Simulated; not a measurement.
Theory: DFT PBE, scalar-relativistic, plane waves, PAW. All cells share a 420 eV cutoff and Γ-centred k meshes spaced at most about 0.3 Å⁻¹ (about 0.25 or finer for metals, 2π included). Spin is collinear in cells that carry moments; the others ran without spin or lost their moments.

All energies are static (0 K, no zero-point motion).

**Question.** Which of these relaxed structures of Ti4Bi2Te is the lowest in energy?
A.
(no moments)
```xyz
7
Lattice="5.7462 0.0000 0.0000 -2.8731 4.9764 0.0000 0.0000 0.0000 5.1496" Properties=species:S:1:pos:R:3 pbc="T T T"
Ti    2.8731    0.0000    2.5748
Ti   -1.4366    2.4882    2.5748
Ti    1.4366    2.4882    2.5748
Ti    0.0000    0.0000    0.0000
Bi    0.0000    3.3176    0.0000
Bi    2.8731    1.6588    0.0000
Te    0.0000    0.0000    2.5748
```

B.
(parallel moments up to 0.6 μB)
```xyz
7
Lattice="3.9637 0.0000 0.0000 0.0000 3.9637 0.0000 0.0000 0.0000 10.0392" Properties=species:S:1:pos:R:3 pbc="T T T"
Ti    1.9818    1.9818    0.0000
Ti    0.0000    0.0000    0.0000
Ti    1.9818    0.0000    2.8998
Ti    0.0000    1.9818    7.1394
Bi    1.9818    0.0000    7.9090
Bi    0.0000    1.9818    2.1303
Te    1.9818    1.9818    5.0196
```

C.
(no moments)
```xyz
14
Lattice="-4.1796 4.1796 4.2078 4.1796 -4.1796 4.2078 4.1796 4.1796 -4.2078" Properties=species:S:1:pos:R:3 pbc="T T T"
Ti    2.7169    4.8641    1.8444
Ti    1.4627   -0.6845    6.0522
Ti    0.6845    2.7169   -0.2595
Ti    3.4951    2.7169   -1.8444
Ti    3.4951    1.4627    3.9483
Ti   -1.4627    3.4951    4.4672
Ti    5.6423    0.6845    0.2595
Ti    0.6845    1.4627    2.3633
Bi    2.0898   -0.9681    3.1558
Bi    3.2115    2.0898    1.0519
Bi    2.0898    5.1477   -1.0519
Bi    0.9681    2.0898    5.2597
Te    0.0000    4.1796    2.1039
Te    0.0000    0.0000    0.0000
```

**Answer.** C. The next of these, B, lies 47 meV/atom higher. Forms: C I-42d; B P-4m2; A P6/mmm. Counting Bi or Ti atoms around Te (for each partner element, those within 1.25 times its shortest distance or 1.15 times the sum of covalent radii, where it is the nearest in units of that sum or under 1.3; a plus sign parts groups by distance over the sum of covalent radii): C has Te 8; B has Te 4+4; A has Te 8. All come from invented guesses.

Spin–orbit coupling, which can matter for Bi and Te, is left out. Another magnetic order may lie lower. Cells relaxed within their symmetry can be saddle points. Some types were kept out of the candidates beforehand, so the set may lack a known form.
